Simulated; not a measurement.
# Structure optimisation: chromium, A15

Level of theory: DFT, revPBE, plane waves (420 eV) with PAW, scalar-relativistic. (PAW data from PBE, frozen cores regenerated.)

k-point mesh 6×6×6, Fermi-Dirac smearing 0.1 eV, no spin polarisation. Cell and atoms relax.

Starting structure:

```
Cr
1.0
     4.57791    0.00000    0.00000
     0.00000    4.57791    0.00000
     0.00000    0.00000    4.57791
Cr
8
Direct
  0.00000 0.00000 0.00000
  0.50000 0.50000 0.50000
  0.25000 0.00000 0.50000
  0.75000 0.00000 0.50000
  0.50000 0.25000 0.00000
  0.50000 0.75000 0.00000
  0.00000 0.50000 0.25000
  0.00000 0.50000 0.75000
```

**Question.** What cell does the relaxation end in?

**Answer.** Pm-3n with a = 4.565 Å; 11.89 Å³ per atom against 11.99 at the start (-0.9 %).

**Question.** How much energy does the relaxation gain?

**Answer.** 0.7 meV per atom.

Spin polarisation is off here; a magnetic state may lie lower.

The revPBE relaxation behind this (8 atoms in its input) needed 7.2 s of wall time on 4 threads of Arm Neoverse V2, with a peak memory of 0.51 GiB. The host was shared with other jobs. The program was a development build.
